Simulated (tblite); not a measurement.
Settings test, tblite on TiSe₂

Simulated with tblite 0.8.0. This is a test of settings. The cell was built from a prototype and was relaxed with r2SCAN+rVV10 in plane waves (unnamed code). Not every such cell is a known phase. All runs are without spin polarisation.

The symmetry is P-3m1 (No. 164, trigonal); conventional cell a = 3.541 Å, c = 6.091 Å, 22.04 Å³ an atom. Around Ti lie 6 Se at 2.55 Å; around Se lie 3 Ti at 2.55 Å.

The base run uses GFN1-xTB on a cluster of 54 atoms.

```python
import json
from ase import Atoms
from ase.build import make_supercell
from ase.units import Bohr, GPa, Hartree
from tblite.interface import Calculator

atoms = Atoms(['Ti', 'Se', 'Se'],
              cell=[[3.54078863, 0.0, 0.0], [-1.77039431, 3.0664129, 0.0], [0.0, 0.0, 6.09062969]],
              scaled_positions=[[0.0, 0.0, 0.0], [0.333333333, 0.666666667, 0.249986741], [0.666666667, 0.333333333, 0.750013259]],
              pbc=True)
cluster = make_supercell(atoms, [[3, 0, 0], [0, 3, 0], [0, 0, 2]])
calc = Calculator('GFN1-xTB', cluster.numbers, cluster.positions / Bohr, lattice=cluster.cell[:] / Bohr, periodic=cluster.pbc)
calc.set('temperature', 0.02 / Hartree)
calc.set('max-iter', 150)
res = calc.singlepoint()
levels = res.get('orbital-energies') * Hartree
nv = round(res.get('orbital-occupations').sum() / 2)
cells = len(cluster) // len(atoms)
out = {'energy_per_cell': res.get('energy') * Hartree / cells, 'homo': levels[nv - 1], 'lumo': levels[nv],
       'stress': (-res.get('virial') * Hartree / cluster.get_volume() / GPa).tolist(), 'charges': res.get('charges')[:len(atoms)].tolist(), 'electrons': 2 * nv / cells}
json.dump(out, open('results.json', 'w'))
for key, value in out.items():
    print(key, value)
```

Command: `python run.py`. It took 6.1 s on 1 thread of Arm Neoverse V2, on a shared host, peak memory 0.12 GiB.

It converged with no gap at the points read and a pressure of -2.29 GPa (positive in compression). xTB was fitted to molecules, so gaps, charges and pressures of solids can be far off.

Each further run moved one setting: method (Hamiltonian); accuracy (scale of the thresholds); mixer-damping (damping of the charge mixer); charge (charge of the whole cluster); cluster (size of the cluster in conventional cells). Changes are from the base run, which isn't itself converged in every setting; energies of another Hamiltonian, functional, basis or charge aren't compared, and those at a high electronic temperature are mostly its entropy term.

```
                          setting  how it ended  gap change (eV)  energy change (meV/atom)  pressure change (GPa)  time (s)
               method = IPEA1-xTB     converged             0.33                         –                  -3.09       4.4
                  accuracy = 0.01     converged             0.00                       0.0                   0.00       6.6
              mixer-damping = 0.7     converged             0.00                       0.0                   0.00       6.8
   charge = 2.0 (poor on purpose)     converged                –                         –                      –       6.6
cluster = 1x1x1 (poor on purpose)     converged             0.13                    1789.2                  54.76      0.77
                  cluster = 4x4x3     converged             0.01                     -71.8                  -1.80        98
```

accuracy = 0.01 changes nothing that matters here. mixer-damping = 0.7 changes nothing that matters here.

Spin-orbit coupling is left out.
